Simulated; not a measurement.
W$_{2}$O$_{6}$F single point

input.yaml

```yaml
crystal:
  lattice:
    - [5.683739, -0.022865, 0.013143]
    - [-0.022865, 5.798236, 0.034007]
    - [0.008856, 0.022914, 3.931548]
  atoms:
    - { symbol: O, position: [0.25164, 0.256602, 0.471088] }
    - { symbol: O, position: [0.754934, 0.747958, 0.515847] }
    - { symbol: W, position: [0.253811, 0.260414, 0.925972] }
    - { symbol: W, position: [0.753612, 0.740789, 0.079747] }
    - { symbol: O, position: [0.996743, 0.99665, 0.982794] }
    - { symbol: O, position: [0.501982, 0.999481, 0.990786] }
    - { symbol: O, position: [0.499911, 0.498016, 0.992262] }
    - { symbol: O, position: [0.011507, 0.506249, 0.01249] }
    - { symbol: F, position: [0.273217, 0.787129, 0.517384] }
kpoints:
  mp_grid: { grid: [3, 3, 5], shift: [0.0, 0.5, 0.0] }
magnetization:
  spin_polarized: false
scf:
  occupations: { method: fermi_dirac }
  lower_state_search: "off"
  max_iter: 200
hamiltonian:
  pseudopotentials: { kind: paw }
  xc: r2scan
basis:
  ecutwfc: 500
  fft_grid_basis: typed
output:
  forces: true
  stress: true
  eigenvalues: true
  bader: true
  populations: true
  elf: true
  write_potential: true
  volumetric_format: npy
  dos:
    e_range: [-12, 8]
    de: 0.05
    projected: { site_lists: { F: [F], O: [O], W: [W] } }
checkpoint:
  read: saved_state
```

The saved state is an earlier solution for the same cell, perhaps on another mesh. 

Parts of the output:

```
Pseudopotentials: kind: paw
Pseudopotential: O, paw, valence charge 6, recommended cutoff 500 eV (meta_gga), O.paw
Pseudopotential: W, paw, valence charge 14, recommended cutoff 500 eV (meta_gga), W.paw
Pseudopotential: F, paw, valence charge 7, recommended cutoff 500 eV (meta_gga), F.paw
Functional definition: r2SCAN
  exchange = r2scan_x(k0 = k0, k1 = k1, a1 = a1)
  correlation = r2scan_c
Crystal: 9 atoms, lattice volume = 129.560 Å³
Basis set: ecut = 500 eV, 3317 PW (Γ), exchange–correlation on 180×180×120 points (64 copies of the dense FFT grid, shifted against one another)
Bands: 45, of which v1, the nominal top of the filled ones, is band 36 counted from 1 (35 counted from 0)
Symmetry: 1 space group operations
Space group: P1 (ITA 1), of the structure as read, at distance tolerance 5.1e-5 Å
k-points: 23 of 45 (time reversal used)
Initial density: read from a saved state, or passed on in memory by an earlier SCF of this step, an earlier step, the calling program or the single point that the run made first
Functional: x = r2scan, c = r2scan; τ floored in thin density (d = 2e-4 eV/Å³)
SCF iter   1: F=-25012.1795 eV  Δρ=1.93e-3  dr2=1.78e-3  dr2_τ=7.77e-3
SCF iter   2: F=-25012.1812 eV  Δρ=9.07e-4  dr2=1.11e-3  dr2_τ=9.50e-5
SCF iter   3: F=-25012.1814 eV  Δρ=6.14e-4  dr2=8.09e-4  dr2_τ=7.33e-5
SCF iter   4: F=-25012.1818 eV  Δρ=3.53e-4  dr2=1.97e-4  dr2_τ=7.64e-6
SCF iter   5: F=-25012.1819 eV  Δρ=1.97e-4  dr2=6.78e-5  dr2_τ=2.27e-6
SCF iter   6: F=-25012.1820 eV  Δρ=1.28e-4  dr2=2.67e-5  dr2_τ=3.36e-6
SCF iter   7: F=-25012.1820 eV  Δρ=3.88e-5  dr2=1.75e-6  dr2_τ=1.81e-7
SCF iter   8: F=-25012.1820 eV  Δρ=1.65e-5  dr2=3.41e-7  dr2_τ=1.92e-8
SCF iter   9: F=-25012.1820 eV  Δρ=8.13e-6  dr2=9.71e-8  dr2_τ=4.59e-9
Free energy (F): -25012.1820 eV
Harris-Foulkes:  -25012.1820 eV  (|F-HF|=8.30e-8)
Internal energy: -25011.9637 eV  (E = F + TS)
E sigma→0 (E₀):  -25012.0728 eV
Entropy (-TS):   -0.2183 eV (-24.255 meV/atom)
Fermi energy:    4.3204 eV
--- Per-component energies (eV) ---
  E_band       = -870.3717
  E_kinetic    = 2116.3841
  E_local      = -5776.2745  (includes V_loc(G=0)·N_el)
  E_nonlocal   = 352.1593
  E_hartree    = 2075.9554
  E_xc         = -999.2719
  E_vxc        = -1244.8437  (∫ρ·V_xc dr)
  E_paw        = -18340.2070  (= ΣΔE_a)
  E_vpaw       = -545.9026  (= ΣTr[D̂ρ^β])
  E_aug_tail   = 0.0069  (compensation charges beyond the density's cutoff)
  E_vtau       = 76.1910  (kinetic-family band-sum trace: ∫τ·v_τ [+ j·A + Jᵃ·Aᵃ] dr)
  E_ewald      = -4439.3170
  E_core_change = -1.3989  (= ΣΔE_core)
  E_smearing   = -0.2183  (= −TS)
--- Forces (eV/Å), atoms counted from 1 ---
  atom   1  O     -0.0331     0.1166     2.0091
  atom   2  O     -0.0624    -0.2648    -0.1997
  atom   3  W      0.2733    -0.3350     0.0405
  atom   4  W      0.7558     1.1595    -2.2147
  atom   5  O     -0.4431    -0.0052     0.4748
  atom   6  O      0.0394     0.2630     0.1369
  atom   7  O      0.2077    -0.4446     0.0943
  atom   8  O     -0.6909    -0.3885    -0.2899
  atom   9  F     -0.0465    -0.1009    -0.0511
--- Stress (GPa, compression-positive) ---
      -32.2240       0.4030      -0.0115
        0.4030     -34.9756      -0.9649
       -0.0115      -0.9649      -8.3635
  P = ⅓ Tr σ = -25.1877 GPa (-251.877 kbar)
--- Bader charges: 9 sites ---
  site symbol  charge [e]  shift [e]
     0      O     -0.9525     0.0030
     1      O     -0.9113     0.0033
     2      W      3.0949     0.0035
     3      W      3.0899     0.0036
     4      O     -0.9554     0.0000
     5      O     -0.9193     0.0002
     6      O     -1.0076     0.0007
     7      O     -1.0074     0.0005
     8      F     -0.4312     0.0000
```

Origin: a cell with a point defect, so it need not be a known compound. Caveats: many states at the Fermi level without spin polarisation, so a magnetic state may lie lower; the k mesh is coarse if the cell is a metal; atoms or cell far from equilibrium.

Cost: the run behind this (9 atoms in its input) took 2.1 min on 2 threads (processor not recorded). The program was a development build.
